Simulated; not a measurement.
# KH: how much do the potentials matter?

KH in the rock-salt structure, in a typed cell, not relaxed.

```yaml
# lattice in Å, fractional positions
crystal:
  lattice:
    - [0.00000, 2.85000, 2.85000]
    - [2.85000, 0.00000, 2.85000]
    - [2.85000, 2.85000, 0.00000]
  atoms:
    - { symbol: K, position: [0.00000, 0.00000, 0.00000] }
    - { symbol: H, position: [0.50000, 0.50000, 0.50000] }
```

Settings of the calculation: PBE; k mesh 6×6×6; fixed occupations; no spin. Harmonic phonons by linear response, frequencies in cm⁻¹, imaginary ones marked i; at Γ the three translations are left out and no LO–TO term is added.

Caveats: coarse k mesh.

The reference is the run on all-electron PAW datasets (no frozen core) at 290 eV and 23.15 Å³ an atom: top Γ mode (cm⁻¹) 433; lowest mode at X = [0.5, 0, 0.5] (cm⁻¹) 87; top mode at X = [0.5, 0, 0.5] (cm⁻¹) 640; mean ε∞ 2.72; mean Born charge of K (e) 0.99.

Problem. The same calculation was made on the program generated PAW, the program hand-made PAW, JTH PAW, norm-conserving. How far do the results move?

Solution. 
```json
{"potentials": "unnamed code generated PAW", "cutoff (eV)": "420", "top Γ mode (cm⁻¹)": "433", "lowest mode at X = [0.5, 0, 0.5] (cm⁻¹)": "87", "top mode at X = [0.5, 0, 0.5] (cm⁻¹)": "641", "mean ε∞": "2.72", "mean Born charge of K (e)": "0.99"}
{"potentials": "unnamed code hand-made PAW", "cutoff (eV)": "800", "top Γ mode (cm⁻¹)": "433", "lowest mode at X = [0.5, 0, 0.5] (cm⁻¹)": "87", "top mode at X = [0.5, 0, 0.5] (cm⁻¹)": "640", "mean ε∞": "2.72", "mean Born charge of K (e)": "0.99"}
{"potentials": "JTH PAW", "cutoff (eV)": "690", "top Γ mode (cm⁻¹)": "436", "lowest mode at X = [0.5, 0, 0.5] (cm⁻¹)": "87", "top mode at X = [0.5, 0, 0.5] (cm⁻¹)": "642", "mean ε∞": "2.72", "mean Born charge of K (e)": "0.99"}
{"potentials": "norm-conserving", "cutoff (eV)": "980", "top Γ mode (cm⁻¹)": "433", "lowest mode at X = [0.5, 0, 0.5] (cm⁻¹)": "87", "top mode at X = [0.5, 0, 0.5] (cm⁻¹)": "640", "mean ε∞": "2.72", "mean Born charge of K (e)": "0.99"}
```

The largest move among the frequencies in the table is 2.4 cm⁻¹, in the top Γ mode on JTH PAW.
